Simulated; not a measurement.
PbO in the rocksalt structure at its r2SCAN geometry. The base run uses r2SCAN on a modest mesh; each further run changes one setting, sensibly or not. Doubtful ones may also carry a cap on iterations. All numbers are computed, and spin polarisation is off unless an edit sets a moment.

Base input:
```yaml
crystal:
  lattice:
    - [0.0, 2.6065174966, 2.6065174966]
    - [2.6065174966, 0.0, 2.6065174966]
    - [2.6065174966, 2.6065174966, 0.0]
  atoms:
    - { symbol: Pb, position: [0.0, 0.0, 0.0] }
    - { symbol: O, position: [0.5, 0.5, 0.5] }
kpoints:
  mp_grid: { grid: [6, 6, 6] }
hamiltonian:
  xc: r2scan
scf:
  occupations: { method: fixed }
  n_extra_bands: 4
output:
  forces: true
  stress: true
  eigenvalues: true
  write_density: true
  write_potential: true
  elf: true
  volumetric_format: npy
```

Base results:
```
Basis set: ecut = 500 eV, 893 PW (Γ)
Symmetry: 48 space group operations
Space group: Fm-3m (ITA 225)
k-points: 16 of 216
SCF converged after 7 iterations
Free energy (F): -12488.829866 eV
Fermi energy:    10.417199 eV
--- Stress (GPa, compression-positive) ---
       -0.178179       0.000000       0.000000
        0.000000      -0.178179       0.000000
        0.000000       0.000000      -0.178179
  P = ⅓ Tr σ = -0.1782 GPa (-1.782 kbar)
--- Band table (eV; the first three rows and the last of 16) ---
  k-point 0: bands = […, -6.6441, -6.6441, 2.6578, 7.6885, 7.6885, 7.6885, 19.0592, 19.0592, 19.0592, 21.0750]
  k-point 1: bands = […, -6.6524, -6.6524, 2.3282, 7.7839, 7.7839, 8.1886, 16.0161, 17.9091, 17.9091, 20.3913]
  k-point 2: bands = […, -6.6263, -6.6263, 1.7870, 7.9942, 7.9942, 9.2456, 12.6793, 16.3224, 16.3224, 20.5387]
  k-point 15: bands = […, -6.5892, -5.8556, 3.3654, 5.2399, 6.1979, 8.5794, 14.6516, 15.2087, 15.2156, 20.7524]
```
The gap over this mesh is 0.311 eV.

Run as `dft run input.yaml --threads 4 --pin off --max-ram 3686MiB --backend cpu --events-out ev --progress --plain --runs-dir out`. It took 1.2 s on 4 threads of AMD EPYC 7R13 Processor (Zen 3), with other jobs on the host, load about 0.6 per core; peak host memory 0.49 GiB.

Problem. What happens with this change?
```yaml
basis:
  xc_grid: 1
```

Solution. Energy, stress and gap stay within 1 meV an atom, 0.1 GPa and 0.005 eV of the base. The result hardly depends on this setting here.

Problem. Predict the outcome of this edit.
```yaml
scf:
  max_iter: 55
basis:
  ecutwfc: 0
```

Solution. The program doesn't start.
```
Error: invalid value for `basis.ecutwfc`: must be finite and > 0; got 0 eV
```

One of the further runs printed
```
SCF converged after 8 iterations
Free energy (F): -12488.627167 eV
Internal energy: -12489.120858 eV  (E = F + TS)
E sigma→0 (E₀):  -12488.791731 eV
Entropy (-TS):   0.493691 eV (246.846 meV/atom)
Fermi energy:    10.470935 eV
--- Stress (GPa, compression-positive) ---
       -3.351473       0.000000       0.000000
        0.000000      -3.351473       0.000000
        0.000000       0.000000      -3.351473
  P = ⅓ Tr σ = -3.3515 GPa (-33.515 kbar)
--- Band table (eV; the first three rows and the last of 16) ---
  k-point 0: bands = […, -6.7002, -6.7002, 2.6491, 7.7061, 7.7061, 7.7061, 19.0458, 19.0458, 19.0458, 21.0729]
  k-point 1: bands = […, -6.7085, -6.7085, 2.3189, 7.8017, 7.8017, 8.2042, 16.0071, 17.8956, 17.8956, 20.3848]
  k-point 2: bands = […, -6.6831, -6.6831, 1.7749, 8.0126, 8.0126, 9.2559, 12.6766, 16.3079, 16.3079, 20.5314]
  k-point 15: bands = […, -6.6472, -5.8870, 3.3485, 5.2444, 6.2063, 8.5910, 14.6623, 15.2069, 15.2126, 20.7444]
```

Problem. Which setting had been changed?
A. hamiltonian.xc: lda
B. basis.ecutrho_ratio: 1
C. kpoints.mp_grid.grid: [4, 4, 4]
D. scf.occupations: cold 1.5

Solution. D. The free energy moves by +101 meV an atom, the mean stress by -3.17 GPa and the gap on the mesh by +0.022 eV (to 0.333). The term −TS is +247 meV an atom, of a sign that arises since this scheme's broadening is partly negative. A width of 1.5 eV moves electrons across a gap of 0.31 eV: this is no longer the ground state.

Problem. The input is altered as follows. How does the run end?
```yaml
hamiltonian:
  dispersion: d4
```

Solution. The free energy moves by -110 meV an atom, the mean stress by -0.71 GPa and the gap on the mesh by 0.000 eV (to 0.311). A pairwise correction adds to energy, forces and stress and leaves the bands alone.
```
SCF converged after 7 iterations
Free energy (F): -12489.048892 eV
Fermi energy:    10.417199 eV
--- Stress (GPa, compression-positive) ---
       -0.891405       0.000000       0.000000
        0.000000      -0.891405       0.000000
        0.000000       0.000000      -0.891405
  P = ⅓ Tr σ = -0.8914 GPa (-8.914 kbar)
```

Problem. The input is altered as follows. How does the run end?
```yaml
basis:
  ecutwfc: 500
```

Solution. This is the cutoff that the base took by default, so nothing changes.

Problem. These lines are set or replaced. What follows?
```yaml
basis:
  ecutwfc: 600
```

Solution. 1243 plane waves in place of 893. The free energy moves by -1.2 meV an atom, the mean stress by 0.00 GPa and the gap on the mesh by 0.000 eV (to 0.311). The base cutoff was converged to that degree.
```
Basis set: ecut = 600 eV, 1243 PW (Γ)
SCF converged after 7 iterations
Free energy (F): -12488.832245 eV
Fermi energy:    10.417007 eV
--- Stress (GPa, compression-positive) ---
       -0.183095       0.000000       0.000000
        0.000000      -0.183095       0.000000
        0.000000       0.000000      -0.183095
  P = ⅓ Tr σ = -0.1831 GPa (-1.831 kbar)
--- Band table (eV; the first three rows and the last of 16) ---
  k-point 0: bands = […, -6.6443, -6.6443, 2.6575, 7.6884, 7.6884, 7.6884, 19.0588, 19.0588, 19.0588, 21.0749]
  k-point 1: bands = […, -6.6526, -6.6526, 2.3279, 7.7839, 7.7839, 8.1886, 16.0158, 17.9088, 17.9088, 20.3911]
  k-point 2: bands = […, -6.6266, -6.6266, 1.7869, 7.9942, 7.9942, 9.2454, 12.6790, 16.3222, 16.3222, 20.5385]
  k-point 15: bands = […, -6.5894, -5.8557, 3.3653, 5.2400, 6.1979, 8.5792, 14.6512, 15.2084, 15.2153, 20.7521]
```

Spin-orbit coupling is left out; in compounds of Pb, Bi, Tl or Hg it can lower a gap by up to about 1 eV, split its edges or invert the bands.
